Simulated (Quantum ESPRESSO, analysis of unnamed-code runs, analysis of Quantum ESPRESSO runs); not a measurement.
**Reproducing a measured local vibrational mode: Zn vacancy with two H in ZnO (Quantum ESPRESSO)**

Subject: Zn vacancy with two H in ZnO. Wanted: its local vibrational mode, in one set-up (PBE, GBRV 1.5 PBE, 32-site cell, measured lattice, k: the single point 1/4 1/4 1/4). The model is a cell of 32 host atoms with 1 Zn taken out and 2 H put in. The frequencies come from force constants among the defect atom and its neighbours, with the masses of the isotopes named. The measured lattice removes the functional's error in the volume.

What was measured. Upper O-H stretch: 3349.6 cm⁻¹ at 9 K, by FTIR absorption (quoted in “Hydrogen-related defects in hydrothermally grown ZnO studied by Fourier Transform Infrared Spectroscopy”, 2010, Halvard Haug, quoting earlier work (2003)). Lower O-H stretch: 3312.2 cm⁻¹ at 9 K, by FTIR absorption (quoted in “Hydrogen-related defects in hydrothermally grown ZnO studied by Fourier Transform Infrared Spectroscopy”, 2010, Halvard Haug, quoting earlier work (2003)). The calculation is set beside it at the end.

Method: Quantum ESPRESSO plane-wave DFT, PBE, GBRV 1.5 PBE potentials; relaxation of all atoms of a defect supercell, in Quantum ESPRESSO 7.5.

## (1) Set-up

The cell holds 33 atoms: 15 Zn, 16 O and 2 H. Cell: a = 6.499 Å, b = 6.499 Å, c = 10.411 Å, α = 90.0°, β = 90.0°, γ = 120.0°. It derives from ZnO (space group P6_3mc). Nearest the centre at fractional (0.333, 0.667, 0.499): H32 at 0.98 Å, H33 at 1.01 Å, O27 at 1.96 Å, O12 at 1.97 Å, O14 at 1.98 Å, O4 at 1.99 Å, Zn5 at 3.19 Å, Zn24 at 3.21 Å.

The host's primitive cell comes from a first run (Quantum ESPRESSO plane-wave DFT, PBE, GBRV 1.5 PBE potentials; relaxation of all atoms of a defect-free cell): vectors of 3.249, 3.249 and 5.206 Å. That is 11.90 Å³ an atom. The supercell is built on it.

## (2) Relaxation, charge 0

Every later number rests on the structure around the defect, so the atoms are relaxed at the host's lattice first.

File pw.in:

```
&CONTROL
  calculation = 'relax'
  prefix = 'pwscf'
  outdir = './tmp'
  pseudo_dir = './pseudo'
  tprnfor = .true.
  disk_io = 'low'
  nstep = 70
  forc_conv_thr = 0.00039
  etot_conv_thr = 0.0001
/
&SYSTEM
  ibrav = 0
  nat = 33
  ntyp = 3
  ecutwfc = 45
  ecutrho = 360
  nbnd = 203
  occupations = 'smearing'
  smearing = 'fd'
  degauss = 0.00073499
  nosym = .true.
/
&ELECTRONS
  conv_thr = 3d-08
  electron_maxstep = 100
  mixing_beta = 0.5
/
&IONS
  ion_dynamics = 'bfgs'
/
ATOMIC_SPECIES
Zn    65.3800 zn_pbe_v1.uspp.F.UPF
O     15.9990 o_pbe_v1.2.uspp.F.UPF
H      1.0080 h_pbe_v1.4.uspp.F.UPF
CELL_PARAMETERS angstrom
   6.4986160000    0.0000000000    0.0000000000
  -3.2493080000    5.6279666000    0.0000000000
   0.0000000000    0.0000000000   10.4114180000
ATOMIC_POSITIONS crystal
Zn     0.1650227443    0.3334943736    0.2479010072
Zn     0.3312132084    0.1679373609   -0.0010203819
O      0.3350766246    0.1672042030    0.1883543827
O      0.1640319178    0.3301565710    0.4394543107
Zn     0.1676451927    0.3349711531    0.7477878376
Zn     0.3307048760    0.1656685200    0.4982120463
O      0.3321254576    0.1673182804    0.6883875207
O      0.1666005716    0.3358154023    0.9389088109
Zn     0.1641154526    0.8332722418    0.2483880824
Zn     0.3339689696    0.6658149465    0.0012330286
O      0.3344354181    0.6701386705    0.1899098824
O      0.1636544022    0.8302359871    0.4402439669
Zn     0.1682361592    0.8328363139    0.7510162248
O      0.3366752880    0.6678919917    0.6894243243
O      0.1636644545    0.8310341470    0.9409143272
Zn     0.6667980968    0.3311362261    0.2507897721
Zn     0.8305054397    0.1635717185   -0.0010127403
O      0.8298687651    0.1646614215    0.1904073566
O      0.6660884794    0.3359892718    0.4395534088
Zn     0.6673853520    0.3306932632    0.7493049567
Zn     0.8301840590    0.1655487714    0.5003328001
O      0.8357823051    0.1661396007    0.6908769018
O      0.6634215019    0.3319257536    0.9407865890
Zn     0.6667879249    0.8303909172    0.2499047640
Zn     0.8319251759    0.6684499646   -0.0013470761
O      0.8326419174    0.6690001066    0.1908835740
O      0.6645321010    0.8326202496    0.4415351114
Zn     0.6657345073    0.8311348651    0.7509953510
Zn     0.8331536410    0.6655059402    0.4976914082
O      0.8298802020    0.6645335986    0.6896391444
O      0.6634336846    0.8328694362    0.9396711952
H      0.3368682417    0.6681261314    0.5938732579
H      0.2480412305    0.4974814293    0.4680311691
K_POINTS crystal
1
0.25 0.25 0.25 1.0
```

Command:

```
OMP_NUM_THREADS=1 mpirun -n 4 pw.x -in pw.in > pw.out
```

The program printed:

```text
This program is part of the open-source Quantum ESPRESSO suite
     for quantum simulation of materials; please cite
         "P. Giannozzi et al., J. Phys.:Condens. Matter 21 395502 (2009);
         "P. Giannozzi et al., J. Phys.:Condens. Matter 29 465901 (2017);
         "P. Giannozzi et al., J. Chem. Phys. 152 154105 (2020);
          URL
     in publications or presentations arising from this work. More details at

     Subspace diagonalization in iterative solution of the eigenvalue problem:
     one sub-group per band group will be used
     scalapack distributed-memory algorithm (size of sub-group:  2*  2 procs)

     --------------------
     sticks:   dense  smooth     PW     G-vecs:    dense   smooth      PW
     Min         936     469    127                74020    26187    3683
     Max         937     470    129                74025    26194    3686
     Sum        3745    1879    511               296087   104767   14737

     Using Slab Decomposition

     bravais-lattice index     =            0
     lattice parameter (alat)  =      12.2806  a.u.
     unit-cell volume          =    2569.6790 (a.u.)^3
     number of atoms/cell      =           33
     number of atomic types    =            3
     number of electrons       =       398.00
     number of Kohn-Sham states=          203
     kinetic-energy cutoff     =      45.0000  Ry
     charge density cutoff     =     360.0000  Ry
     scf convergence threshold =      3.0E-08
     mixing beta               =       0.5000
     number of iterations used =            8  plain     mixing
     energy convergence thresh.=      1.0E-04
     force convergence thresh. =      3.9E-04
     Exchange-correlation=  SLA  PW   PBX  PBC
                           (   1   4   3   4   0   0   0)
     nstep                     =           70

     celldm(1)=  12.280604  celldm(2)=   0.000000  celldm(3)=   0.000000
     celldm(4)=   0.000000  celldm(5)=   0.000000  celldm(6)=   0.000000

     crystal axes: (cart. coord. in units of alat)
               a(1) = (   1.000000   0.000000   0.000000 )
               a(2) = (  -0.500000   0.866025   0.000000 )
               a(3) = (   0.000000   0.000000   1.602098 )

     reciprocal axes: (cart. coord. in units 2 pi/alat)
               b(1) = (  1.000000  0.577350 -0.000000 )
               b(2) = (  0.000000  1.154701  0.000000 )
               b(3) = (  0.000000 -0.000000  0.624182 )

     PseudoPot. # 1 for Zn read from file:
     zn_pbe_v1.uspp.F.UPF
     Pseudo is Ultrasoft, Zval = 20.0
     Generated by new atomic code, or converted to UPF format
     Using radial grid of  943 points,  6 beta functions with:
                l(1) =   0
                l(2) =   0
                l(3) =   1
                l(4) =   1
                l(5) =   2
                l(6) =   2
     Q(r) pseudized with  8 coefficients,  rinner =    1.100   1.100   1.100
                                                       1.100   1.100

     PseudoPot. # 2 for O  read from file:
     o_pbe_v1.2.uspp.F.UPF
     Pseudo is Ultrasoft + core correction, Zval =  6.0
     Generated by new atomic code, or converted to UPF format
     Using radial grid of  737 points,  5 beta functions with:
                l(1) =   0
                l(2) =   0
                l(3) =   1
                l(4) =   1
                l(5) =   2
     Q(r) pseudized with  8 coefficients,  rinner =    0.900   0.900   0.900
                                                       0.900   0.900

     PseudoPot. # 3 for H  read from file:
     h_pbe_v1.4.uspp.F.UPF
     Pseudo is Ultrasoft, Zval =  1.0
     Generated by new atomic code, or converted to UPF format
     Using radial grid of  615 points,  2 beta functions with:
                l(1) =   0
                l(2) =   0
     Q(r) pseudized with  8 coefficients,  rinner =    0.700

     atomic species   valence    mass     pseudopotential
     Zn               20.00    65.38000     Zn( 1.00)
     O                 6.00    15.99900     O ( 1.00)
     H                 1.00     1.00800     H ( 1.00)

     No symmetry found

   Cartesian axes

     site n.     atom                  positions (alat units)
         1        Zn     tau(   1) = (  -0.0017244   0.2888146   0.3971616  )
         2        Zn     tau(   2) = (   0.2472445   0.1454380  -0.0016348  )
         3        O      tau(   3) = (   0.2514745   0.1448031   0.3017621  )
         4        O      tau(   4) = (  -0.0010464   0.2859240   0.7040488  )
         5        Zn     tau(   5) = (   0.0001596   0.2900935   1.1980292  )
         6        Zn     tau(   6) = (   0.2478706   0.1434731   0.7981844  )
         7        O      tau(   7) = (   0.2484663   0.1449019   1.1028641  )
         8        O      tau(   8) = (  -0.0013071   0.2908247   1.5042237  )
         9        Zn     tau(   9) = (  -0.2525207   0.7216349   0.3979420  )
        10        Zn     tau(  10) = (   0.0010615   0.5766127   0.0019754  )
        11        O      tau(  11) = (  -0.0006339   0.5803571   0.3042542  )
        12        O      tau(  12) = (  -0.2514636   0.7190055   0.7053139  )
        13        Zn     tau(  13) = (  -0.2481820   0.7212574   1.2032014  )
        14        O      tau(  14) = (   0.0027293   0.5784114   1.1045252  )
        15        O      tau(  15) = (  -0.2518526   0.7196967   1.5074367  )
        16        Zn     tau(  16) = (   0.5012300   0.2867724   0.4017897  )
        17        Zn     tau(  17) = (   0.7487196   0.1416573  -0.0016225  )
        18        O      tau(  18) = (   0.7475381   0.1426010   0.3050512  )
        19        O      tau(  19) = (   0.4980938   0.2909752   0.7042075  )
        20        Zn     tau(  20) = (   0.5020387   0.2863888   1.2004598  )
        21        Zn     tau(  21) = (   0.7474097   0.1433694   0.8015820  )
        22        O      tau(  22) = (   0.7527125   0.1438811   1.1068523  )
        23        O      tau(  23) = (   0.4974586   0.2874561   1.5072321  )
        24        Zn     tau(  24) = (   0.2515925   0.7191396   0.4003719  )
        25        Zn     tau(  25) = (   0.4977002   0.5788947  -0.0021581  )
        26        O      tau(  26) = (   0.4981419   0.5793711   0.3058141  )
        27        O      tau(  27) = (   0.2482220   0.7210703   0.7073824  )
        28        Zn     tau(  28) = (   0.2501671   0.7197839   1.2031680  )
        29        Zn     tau(  29) = (   0.5004007   0.5763451   0.7973503  )
        30        O      tau(  30) = (   0.4976134   0.5755030   1.1048693  )
        31        O      tau(  31) = (   0.2469990   0.7212861   1.5054451  )
[...]
atom    3 type  2   force =    -0.00004454    0.00003758   -0.00000392
     atom    4 type  2   force =    -0.00013452   -0.00003225    0.00003279
     atom    5 type  1   force =    -0.00013246    0.00003022   -0.00027954
     atom    6 type  1   force =     0.00007905    0.00013144    0.00003017
     atom    7 type  2   force =    -0.00001396   -0.00001995   -0.00023654
     atom    8 type  2   force =     0.00014421   -0.00013443   -0.00002390
     atom    9 type  1   force =     0.00018484   -0.00003177   -0.00003897
     atom   10 type  1   force =     0.00007887   -0.00000894    0.00002156
     atom   11 type  2   force =     0.00007252    0.00013126    0.00007961
     atom   12 type  2   force =    -0.00039049   -0.00017060   -0.00005113
     atom   13 type  1   force =     0.00002458    0.00013834   -0.00001411
     atom   14 type  2   force =     0.00010444    0.00029223   -0.00005244
     atom   15 type  2   force =     0.00022421   -0.00012029    0.00009469
     atom   16 type  1   force =     0.00002331   -0.00000899    0.00011805
[...]
Total force =     0.001399     Total SCF correction =     0.000061
     Energy error            =      4.4E-06 Ry
     Gradient error          =      4.5E-04 Ry/Bohr

     number of scf cycles    =  56
     number of bfgs steps    =  55

     energy             old  =   -7443.4904084754 Ry
     energy             new  =   -7443.4904129236 Ry

     CASE: energy            _new < energy            _old

     new trust radius        =       0.0043560615 bohr
     new conv_thr            =       0.0000000003 Ry

ATOMIC_POSITIONS (crystal)
Zn               0.1591499784        0.3234788193        0.2412920089
Zn               0.3327908649        0.1648954220        0.0008980829
O                0.3277173007        0.1548734886        0.1916604686
O                0.1764036408        0.3290172473        0.4380243338
Zn               0.1638366753        0.3394250687        0.7452841919
Zn               0.3428047652        0.1458054824        0.4977607730
O                0.3339611649        0.1765032442        0.6894978326
O                0.1665916909        0.3342379208        0.9365118493
Zn               0.1641049451        0.8224317348        0.2618288716
Zn               0.3338287208        0.6666501681        0.0005647533
O                0.3283605093        0.6582870909        0.1896317663
O                0.1735092737        0.8165981541        0.4496912589
Zn               0.1537930758        0.8494948319        0.7528583514
O                0.3297214478        0.6829750620        0.6857923698
O                0.1645647848        0.8319670591        0.9405454870
Zn               0.6633452978        0.3315137276        0.2484743585
[...]
NEW-OLD atomic charge density approx. for the potential

     Check: negative core charge=   -0.000002

     Self-consistent Calculation

     iteration #  1     ecut=    45.00 Ry     beta= 0.50
     Davidson diagonalization with overlap
     ethr =  1.00E-06,  avg # of iterations =  3.0

     Threshold (ethr) on eigenvalues was too large:
     Diagonalizing with lowered threshold

     Davidson diagonalization with overlap
     ethr =  3.67E-10,  avg # of iterations =  4.0

     total energy              =   -7443.49041515 Ry
     estimated scf accuracy    <       0.00000215 Ry

     iteration #  2     ecut=    45.00 Ry     beta= 0.50
     Davidson diagonalization with overlap
     ethr =  5.39E-10,  avg # of iterations =  3.0

     total energy              =   -7443.49041536 Ry
     estimated scf accuracy    <       0.00000038 Ry

     iteration #  3     ecut=    45.00 Ry     beta= 0.50
     Davidson diagonalization with overlap
     ethr =  9.62E-11,  avg # of iterations =  4.0

     total energy              =   -7443.49041542 Ry
     estimated scf accuracy    <       0.00000018 Ry

     iteration #  4     ecut=    45.00 Ry     beta= 0.50
     Davidson diagonalization with overlap
     ethr =  4.58E-11,  avg # of iterations =  4.0

     total energy              =   -7443.49041546 Ry
     estimated scf accuracy    <       0.00000001 Ry

     iteration #  5     ecut=    45.00 Ry     beta= 0.50
     Davidson diagonalization with overlap
     ethr =  3.50E-12,  avg # of iterations =  4.0

     total energy              =   -7443.49041546 Ry
     estimated scf accuracy    <          4.0E-09 Ry

     iteration #  6     ecut=    45.00 Ry     beta= 0.50
     Davidson diagonalization with overlap
     ethr =  9.96E-13,  avg # of iterations =  3.0

     End of self-consistent calculation

          k = 0.2500 0.4330 0.1560 ( 13103 PWs)   bands (ev):

  -115.4867-115.4160-115.3958-115.2873-115.2443-115.2376-115.2124-115.2104
  -115.1954-115.1782-115.1427-115.1078-115.0013-114.9551-114.7479 -69.7072
[...]
3.8453   3.8504   3.8757   3.8835   3.9038   3.9312   3.9552   3.9598
     3.9865   4.0077   4.0514   4.0736   4.1266   4.1463   4.1935   4.2145
     4.2673   4.4270   4.4750   4.5160   4.5650   4.6495   4.7338   4.7782
     4.8877   5.0250   5.2141   5.2655   5.3325   5.3950   5.4683   5.5724
     5.7082   5.8194   5.9053   6.0740   6.1144   6.1529   6.2237   6.2363
     6.3523   6.4104   6.4350   6.5200   6.5892   6.6502   6.7085   6.7615
     6.8247   6.9139   7.0065   7.0671   7.1601   7.2330   7.2714   7.3346
     7.3987   7.4513   7.4998   7.5552   7.6466   7.8602   8.0170  11.2700
    12.2011  12.6070  12.6924

     the Fermi energy is     8.7805 ev

!    total energy              =   -7443.49041546 Ry
     estimated scf accuracy    <          2.7E-10 Ry
     smearing contrib. (-TS)   =       0.00000000 Ry
     internal energy E=F+TS    =   -7443.49041546 Ry

     The total energy is F=E-TS. E is the sum of the following terms:
     one-electron contribution =   -6262.40998348 Ry
     hartree contribution      =    3292.13362586 Ry
     xc contribution           =    -752.85640998 Ry
     ewald contribution        =   -3720.35764786 Ry

     convergence has been achieved in   6 iterations

     Forces acting on atoms (cartesian axes, Ry/au):

[...]
atom   26 type  2   force =    -0.00001043   -0.00020807   -0.00021409
     atom   27 type  2   force =     0.00014569   -0.00009356    0.00007199
     atom   28 type  1   force =    -0.00009746   -0.00000760   -0.00012386
     atom   29 type  1   force =    -0.00015201   -0.00001990   -0.00010035
     atom   30 type  2   force =    -0.00004330   -0.00014929   -0.00007546
     atom   31 type  2   force =     0.00004409    0.00003008    0.00005217
     atom   32 type  3   force =    -0.00010538   -0.00013668    0.00027763
     atom   33 type  3   force =    -0.00001618   -0.00010144   -0.00019073

     Total force =     0.001069     Total SCF correction =     0.000061
     Energy error            =      2.5E-06 Ry
     Gradient error          =      3.0E-04 Ry/Bohr

     bfgs converged in  57 scf cycles and  56 bfgs steps
     (criteria: energy <  1.0E-04 Ry, force <  3.9E-04 Ry/Bohr)

     End of BFGS Geometry Optimization

     Final energy             =   -7443.4904154618 Ry

     File ./tmp/pwscf.bfgs deleted, as requested
Begin final coordinates

ATOMIC_POSITIONS (crystal)
[...]
O                0.8328276590        0.6661567634        0.1925442274
O                0.6596842400        0.8208540355        0.4465508256
Zn               0.6712512133        0.8445476089        0.7451294347
Zn               0.8393458610        0.6673709526        0.4969895032
O                0.8284739254        0.6694675668        0.6914532343
O                0.6636385497        0.8310356589        0.9358312584
H                0.3246256511        0.7118961932        0.5915310548
H                0.2812113061        0.5033791271        0.4530318402
End final coordinates

=------------------------------------------------------------------------------=
   JOB DONE.
=------------------------------------------------------------------------------=
```

Wall time 39 min (4 MPI ranks of Arm Neoverse V1, shared host); peak memory 1.6 GiB; 2.6 h of CPU time.

Relaxation path (22 of 57):

| step | energy less that of the first step (eV) |
| --- | --- |
| 0 | 0.0000 |
| 3 | -0.5108 |
| 5 | -0.5643 |
| 8 | -0.6097 |
| 11 | -0.6222 |
| 13 | -0.6294 |
| 16 | -0.6348 |
| 19 | -0.6377 |
| 21 | -0.6393 |
| 24 | -0.6406 |
| 27 | -0.6412 |
| 29 | -0.6414 |
| 32 | -0.6417 |
| 35 | -0.6420 |
| 37 | -0.6421 |
| 40 | -0.6426 |
| 43 | -0.6433 |
| 45 | -0.6440 |
| 48 | -0.6447 |
| 51 | -0.6451 |
| 53 | -0.6453 |
| 56 | -0.6454 |

The atoms that moved most (Å):

| atom | dx | dy | dz | length |
| --- | --- | --- | --- | --- |
| H32 | -0.222 | 0.246 | -0.024 | 0.332 |
| H33 | 0.196 | 0.033 | -0.156 | 0.253 |
| Zn6 | 0.143 | -0.112 | -0.005 | 0.182 |
| Zn13 | -0.148 | 0.094 | 0.019 | 0.176 |
| O12 | 0.108 | -0.077 | 0.098 | 0.165 |
| Zn9 | 0.035 | -0.061 | 0.140 | 0.157 |
| O14 | -0.094 | 0.085 | -0.038 | 0.132 |
| Zn24 | -0.053 | -0.037 | 0.105 | 0.123 |

Final coordinates:

```
CELL_PARAMETERS angstrom
6.49862 0.00000 0.00000
-3.24931 5.62797 0.00000
0.00000 0.00000 10.41142
ATOMIC_POSITIONS crystal
Zn 0.15915 0.32348 0.24129
Zn 0.33279 0.16490 0.00090
O 0.32772 0.15487 0.19166
O 0.17640 0.32902 0.43802
Zn 0.16384 0.33943 0.74528
Zn 0.34280 0.14581 0.49776
O 0.33396 0.17650 0.68950
O 0.16659 0.33424 0.93651
Zn 0.16410 0.82243 0.26183
Zn 0.33383 0.66665 0.00056
O 0.32836 0.65829 0.18963
O 0.17351 0.81660 0.44969
Zn 0.15379 0.84949 0.75286
O 0.32972 0.68298 0.68579
O 0.16456 0.83197 0.94055
Zn 0.66335 0.33151 0.24847
Zn 0.83221 0.16253 0.99889
O 0.82468 0.15577 0.19004
O 0.67222 0.33181 0.43980
Zn 0.66510 0.33983 0.75073
Zn 0.82373 0.15124 0.49575
O 0.83368 0.17635 0.68785
O 0.66599 0.33286 0.94166
Zn 0.65539 0.82389 0.26002
Zn 0.83166 0.66644 0.00293
O 0.83283 0.66616 0.19254
O 0.65968 0.82085 0.44655
Zn 0.67125 0.84455 0.74513
Zn 0.83935 0.66737 0.49699
O 0.82847 0.66947 0.69145
O 0.66364 0.83104 0.93583
H 0.32463 0.71190 0.59153
H 0.28121 0.50338 0.45303
```

The atoms nearest to the centre after the run:

| atom | distance (Å) |
| --- | --- |
| H32 | 1.012 |
| H33 | 1.056 |
| O12 | 1.819 |
| O27 | 1.918 |
| O14 | 1.943 |
| O4 | 2.007 |
| Zn9 | 3.077 |
| Zn24 | 3.083 |
| Zn6 | 3.083 |

Neighbours of the added atoms: H32: O14 1.00, H33 1.90, O12 2.07 Å; H33: O4 1.00, H32 1.90, O27 2.29 Å.

[end of part 1 of 2]

[Logs are printed without paths, hosts, clocks, repeated set-up lines and the standing remarks that a program may print on its own settings, such as how far it seeks lower states.]

[Hosts, paths, dates, database ids (printed as entryN), source tags and the programs' standing remarks are cut or masked in the printed files.]

[For some hosts the program warned that the k-mesh of the response run may be too coarse for force constants and the static dielectric constant; such warnings are not shown here.]
